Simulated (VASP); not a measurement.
# Si3Ge5 (Cmm2) in VASP: a series of runs

The runs below take Si3Ge5 through phonons, dielectric tensor, with PBEsol.

Program: VASP 6.6.1. These are calculated values, not measurements. Logs are shortened: lines on timing, memory, paths and dates and some standing lists are left out, and cuts for length are marked.

### 1 The structure

The structure is orthorhombic, space group Cmm2 (No. 35). The conventional cell has a = 7.880 Å, b = 7.884 Å, c = 5.573 Å, α = 90.00°, β = 90.00°, γ = 90.00°. Ge (site symmetry 2) has 2 Si at 2.40 Å and 2 Ge at 2.44 Å as nearest neighbours. Ge (site symmetry mm2) has 2 Si at 2.40 Å and 2 Ge at 2.44 Å as nearest neighbours. Ge (site symmetry m) is surrounded by 1 Si at 2.40 Å and 3 Ge at 2.44 Å. Si (site symmetry mm2) is surrounded by 2 Si at 2.37 Å and 2 Ge at 2.40 Å. Si (site symmetry m) has 1 Si at 2.37 Å and 3 Ge at 2.40 Å as nearest neighbours.

The cell was built by a generator and needn't be a form met in nature.

### 2 Phonons, PBEsol

POSCAR

```
Si3Ge5
1.0
    5.5732020108     -0.0013866442      0.0000000000
    0.0013866442     -5.5732020108      0.0000000000
    0.0000000000      0.0000000000     -5.5727365021
  Ge              Si
     5     3
Direct
     0.7500000000000000    0.7500000000000000    0.7442226274411664
     0.2500000000000000    0.2500000000000000    0.7442226274411664
     0.2500000000000000    0.7500000000000000    0.2557867237061621
     0.5028360478886206    0.0028360478886206    0.0028177418468424
     0.9971639521113794    0.4971639521113794    0.0028177418468424
     0.7500000000000000    0.2500000000000000    0.2553646774412551
     0.9973726861452773    0.0026273138547227    0.4973839301382826
     0.5026273138547227    0.4973726861452774    0.4973839301382826
```

INCAR.step1

```
SYSTEM = Si3Ge5
PREC = Accurate ; ENCUT = 600
EDIFF = 1E-8 ; ISMEAR = 0
SIGMA = 0.03 ; LREAL = .FALSE.
LASPH = .TRUE. ; NELM = 80
ALGO = Normal ; ISIF = 3
LWAVE = .FALSE. ; LCHARG = .FALSE.
GGA = PS ; KPAR = 4
IBRION = 2 ; NSW = 40
EDIFFG = -0.002
```

INCAR.step2

```
SYSTEM = Si3Ge5
PREC = Accurate ; ENCUT = 600
EDIFF = 1E-8 ; ISMEAR = 0
SIGMA = 0.03 ; LREAL = .FALSE.
LASPH = .TRUE. ; NELM = 80
ALGO = Normal ; ISIF = 2
LWAVE = .FALSE. ; LCHARG = .FALSE.
GGA = PS ; KPAR = 4
IBRION = 6 ; NFREE = 2
POTIM = 0.015 ; NSW = 1
```

KPOINTS

```
Automatic mesh
0
G
  4 4 4
  0 0 0
```

Potentials or basis: VASP PAW PBE potentials, release 64 (Ge_d, Si).

Run with:

```sh
$ cat potpaw_PBE.64/Ge_d/POTCAR potpaw_PBE.64/Si/POTCAR > POTCAR
$ cp INCAR.step1 INCAR
$ mpirun -np 4 vasp_std > vasp.out
$ cp CONTCAR POSCAR
$ cp INCAR.step2 INCAR
$ mpirun -np 4 vasp_std > vasp.out
```

OUTCAR:

```text
SYSTEM = Si3Ge5
   PREC = Accurate
   ENCUT = 600
   EDIFF = 1E-8
   ISMEAR = 0
   LREAL = .FALSE.
   LASPH = .TRUE.
   NELM = 80
   ISIF = 2
   GGA = PS
   IBRION = 6
   NFREE = 2
   POTIM = 0.015
   NSW = 1

 ion  position               nearest neighbor table
   1  0.750  0.750  0.744-   7 2.40   8 2.40   4 2.44   5 2.44
   2  0.250  0.250  0.744-   7 2.40   8 2.40   4 2.44   5 2.44
   3  0.250  0.750  0.256-   7 2.40   8 2.40   4 2.44   5 2.44
   4  0.503  0.003  0.003-   6 2.40   2 2.44   1 2.44   3 2.44
   5  0.997  0.497  0.003-   6 2.40   2 2.44   1 2.44   3 2.44
   6  0.750  0.250  0.255-   7 2.37   8 2.37   4 2.40   5 2.40
   7  0.997  0.003  0.497-   6 2.37   2 2.40   1 2.40   3 2.40
   8  0.503  0.497  0.497-   6 2.37   2 2.40   1 2.40   3 2.40

  LATTYP: Found a base centered orthorhombic cell.
 ALAT       =     7.8788380719
 B/A-ratio  =     1.0004938658
 C/A-ratio  =     0.7071519001

  Lattice vectors:

 A1 = (  -0.0013757076,   5.5725555361,   0.0000000000)
 A2 = (   5.5725555361,  -0.0013757076,   0.0000000000)
 A3 = (   0.0000000000,   0.0000000000,  -5.5715353132)

Analysis of symmetry for initial positions (statically):
=====================================================================
 Subroutine PRICEL returns:
 Original cell was already a primitive cell.

 Routine SETGRP: Setting up the symmetry group for a
 base centered orthorhombic supercell.

 Subroutine GETGRP returns: Found  4 space group operations
 (whereof  2 operations were pure point group operations)
 out of a pool of  8 trial point group operations.

The static configuration has the point symmetry C_1h.
 The point group associated with its full space group is C_2v.

Analysis of symmetry for dynamics (positions and initial velocities):
=====================================================================
 Subroutine PRICEL returns:
 Original cell was already a primitive cell.

 Routine SETGRP: Setting up the symmetry group for a
 base centered orthorhombic supercell.

 Subroutine GETGRP returns: Found  4 space group operations
 (whereof  2 operations were pure point group operations)
 out of a pool of  8 trial point group operations.

The dynamic configuration has the point symmetry C_1h.
 The point group associated with its full space group is C_2v.

 Subroutine INISYM returns: Found  4 space group operations
 (whereof  2 operations are pure point group operations),
 and found     1 'primitive' translations

----------------------------------------------------------------------------------------

                                     Primitive cell

  volume of cell :     173.0150

  direct lattice vectors                    reciprocal lattice vectors
     5.572555536 -0.001375708  0.000000000     0.179450892  0.000044301  0.000000000
     0.001375708 -5.572555536  0.000000000    -0.000044301 -0.179450892  0.000000000
     0.000000000  0.000000000 -5.571535313     0.000000000  0.000000000 -0.179483741

  length of vectors
     5.572555706  5.572555706  5.571535313     0.179450897  0.179450897  0.179483741

  position of ions in fractional coordinates (direct lattice)
     0.750000000  0.750000000  0.744176771
     0.250000000  0.250000000  0.744176771
     0.250000000  0.750000000  0.255776889
     0.502850316  0.002850316  0.002845689
     0.997149684  0.497149684  0.002845689
     0.750000000  0.250000000  0.255337768
     0.997359608  0.002640392  0.497420212
     0.502640392  0.497359608  0.497420212

  ion indices of the primitive-cell ions
   primitive index   ion index
                 1           1
                 2           2
                 3           3
[... 82 lines left out ...]
   TEBEG  =    0.0;   TEEND  =   0.0 temperature during run
   PSTRESS=    0.0 pullay stress
   NELECT =      82.0000    total number of electrons
   NUPDOWN=      -1.0000    fix difference up-down
   EMIN   =  10.00;   EMAX   =-10.00  energy-range for DOS
   EFERMI =   0.00;   METHOD = LEGACY
   ISMEAR =     0;   SIGMA  =   0.03  broadening in eV -4-tet -1-fermi 0-gaus
   EFERMI_NEDOS =   21; number of points for ismear=-14 and -15
   IALGO  =     38    algorithm
   IMIX   =      4    mixing-type and parameters
     AMIX     =   0.40;   BMIX     =  1.00
     AMIX_MAG =   1.60;   BMIX_MAG =  1.00
  volume/ion in A,a.u.               =      21.63       145.95
  Fermi-wavevector in a.u.,A,eV,Ry     =   1.276394  2.412036 22.166376  1.629183
  Thomas-Fermi vector in A             =   2.409053
   LORBIT       =      0    0 simple, 1 ext, 2 COOP (PROOUT), +10 PAW based schemes
   GGA     = PS    functional components
   LHFCALC =     F    Hartree Fock is set to
   AEXX    =    0.0000 exact exchange contribution
   IVDW    =     0    specifies the selected vdW correction
   LEPSILON=     F    determine dielectric tensor
   LRPA    =     F    only Hartree local field effects (RPA)
 finite differences with symmetry
 non-spin polarized calculation
 Gauss-broadening in eV      SIGMA  =   0.03
  energy-cutoff  :      600.00
  volume of cell :      173.01
 maximum number of plane-waves:      5832
 NGX is ok and might be reduce to    48
   NGX = 23   NGY = 23   NGZ = 23

--------------------------------------- Ionic step        1  -------------------------------------------

 number of electron      82.0000008 magnetization

 Free energy of the ion-electron system (eV)
  ---------------------------------------------------
  ext. energy  EPLUGINS =         0.00000000
  ---------------------------------------------------
  free energy    TOTEN  =       -41.80473029 eV

  energy without entropy =      -41.80473029  energy(sigma->0) =      -41.80473029

------------------------ aborting loop because EDIFF is reached ----------------------------------------

  FORCE on cell =-STRESS in cart. coord.  units (eV):
  Direction    XX          YY          ZZ          XY          YZ          ZX
  --------------------------------------------------------------------------------------
  -------------------------------------------------------------------------------------
  Total        0.0102233      0.0102233     -0.0030693     -0.0125597     -0.0000000      0.0000000
  in kB        0.0946717      0.0946717     -0.0284223     -0.1163071     -0.0000000      0.0000000
  external PRESSURE =       0.0536403 kB  Pullay stress =       0.0000000 kB
[... 107 lines left out ...]
  FREE ENERGIE OF THE ION-ELECTRON SYSTEM (eV)
  ---------------------------------------------------
  free  energy   TOTEN  =       -41.8034118528 eV

  energy  without entropy=      -41.8034118528  energy(sigma->0) =      -41.80341185

[... ionic steps 4 to 20 ...]

--------------------------------------- Ionic step       21  -------------------------------------------

 number of electron      82.0000008 magnetization

------------------------ aborting loop because EDIFF is reached ----------------------------------------
[... 79 lines left out ...]
--------------------------------------- Ionic step       23  -------------------------------------------

 number of electron      82.0000008 magnetization

 Free energy of the ion-electron system (eV)
  ---------------------------------------------------
  ext. energy  EPLUGINS =         0.00000000
  ---------------------------------------------------
  free energy    TOTEN  =       -41.80336278 eV

  energy without entropy =      -41.80336278  energy(sigma->0) =      -41.80336278

 E-fermi :   5.3498     XC(G=0):  -9.9394

 val. band max:        5.2257368328   @ k =   0.0000   0.0000   0.0000
 cond. band min:       5.4800213620   @ k =   0.5000   0.5000   0.5000
 fundamental gap:      0.2542845292
 Fermi energy:         5.3497533836

 k-point     1 :       0.0000    0.0000    0.0000
  band No.  band energies     occupation
      1     -19.3899      2.00000
      2     -19.3875      2.00000
      3     -19.3562      2.00000
      4     -19.3442      2.00000
      5     -19.3140      2.00000
      6     -19.3118      2.00000
[... 1272 lines left out ...]
  FREE ENERGIE OF THE ION-ELECTRON SYSTEM (eV)
  ---------------------------------------------------
  free  energy   TOTEN  =       -41.8033627850 eV

  energy  without entropy=      -41.8033627850  energy(sigma->0) =      -41.80336278

 INTERNAL STRAIN TENSORS FROM DISPLACED ATOMS
 ============================================

 INTERNAL STRAIN TENSOR FOR ION    1 for displacements in x,y,z  (eV/Angst):
          X           Y           Z          XY          YZ          ZX
  --------------------------------------------------------------------------------
  x     0.00000     0.00000     0.00000     0.00000    -8.91714    -0.00358
  y     0.00000     0.00000     0.00000     0.00000     0.01446    -8.97059
  z     0.33348     0.10007    -0.74915    -8.90853     0.00000     0.00000

 INTERNAL STRAIN TENSOR FOR ION    8 for displacements in x,y,z  (eV/Angst):
          X           Y           Z          XY          YZ          ZX
  --------------------------------------------------------------------------------
  x    -0.25669     0.17954     0.21202     0.01921     8.62389    -0.03524
  y     0.17954    -0.25669     0.21202     0.01921    -0.03524     8.62389
  z     0.12958     0.12958     0.02754     8.59069     0.00815     0.00815

 Eigenvectors and eigenvalues of the dynamical matrix
 ----------------------------------------------------

   1 f  =   13.709582 THz    86.139845 2PiTHz  457.302435 cm-1    56.698250 meV
             X         Y         Z           dx          dy          dz
      4.180448 -4.180448 -4.146207    -0.021999   -0.046579   -0.000000
      1.393483 -1.393483 -4.146207    -0.046579   -0.021999   -0.000000
      1.394171 -4.179761 -1.425070    -0.083920   -0.083920   -0.000000
      2.802165 -0.016575 -0.015855     0.031921    0.031921    0.000000
      5.557356 -2.771766 -0.015855     0.031921    0.031921    0.000000
      4.179761 -1.394171 -1.422623    -0.497062   -0.497062   -0.000000
      5.557845 -0.016086 -2.771394     0.319754    0.319754   -0.191601
      2.801676 -2.772256 -2.771394     0.319754    0.319754    0.191601
[... 243 lines left out ...]
  24 f/i=    0.013185 THz     0.082844 2PiTHz    0.439803 cm-1     0.054529 meV
             X         Y         Z           dx          dy          dz
      4.180448 -4.180448 -4.146207     0.283257   -0.285838    0.000000
      1.393483 -1.393483 -4.146207     0.285838   -0.283257    0.000000
      1.394171 -4.179761 -1.425070     0.283852   -0.283852    0.000000
      2.802165 -0.016575 -0.015855     0.285481   -0.285481   -0.002816
      5.557356 -2.771766 -0.015855     0.285481   -0.285481    0.002816
      4.179761 -1.394171 -1.422623     0.178270   -0.178270    0.000000
      5.557845 -0.016086 -2.771394     0.177064   -0.177064    0.000000
      2.801676 -2.772256 -2.771394     0.177064   -0.177064    0.000000

 ELASTIC MODULI CONTR FROM IONIC RELAXATION (kBar)
 Direction    XX          YY          ZZ          XY          YZ          ZX
 --------------------------------------------------------------------------------
 XX          -0.5276      0.1076      0.3794      0.5843      0.0000      0.0000
 YY           0.1076     -0.5276      0.3794      0.5843      0.0000     -0.0000
 ZZ           0.3794      0.3794     -1.1296     -5.0786     -0.0000     -0.0000
 XY           0.5843      0.5843     -5.0786   -242.7388     -0.0000      0.0000
 YZ           0.0000      0.0000     -0.0000     -0.0000   -244.9719      3.5608
 ZX           0.0000     -0.0000     -0.0000      0.0000      3.5608   -244.9718
 --------------------------------------------------------------------------------
```

It took 18 min on 4 MPI ranks of Intel Xeon 6975P-C (Granite Rapids), shared host; peak memory 0.67 GiB.

What came out:

- Highest phonon frequency at Γ, LO-TO splitting left out: 457 cm⁻¹

Phonon frequencies in cm⁻¹ (negative: imaginary):
| q point | frequencies |
| --- | --- |
| (0.000, 0.000, 0.000) | 0 0 0 73 80 87 91 95 111 245 248 256 264 267 274 279 310 367 371 379 386 403 440 457 |

Caveat: the PAW data sets were made with another functional, which shifts forces and pressure a little.

(Part 1 of 2 ends here.)
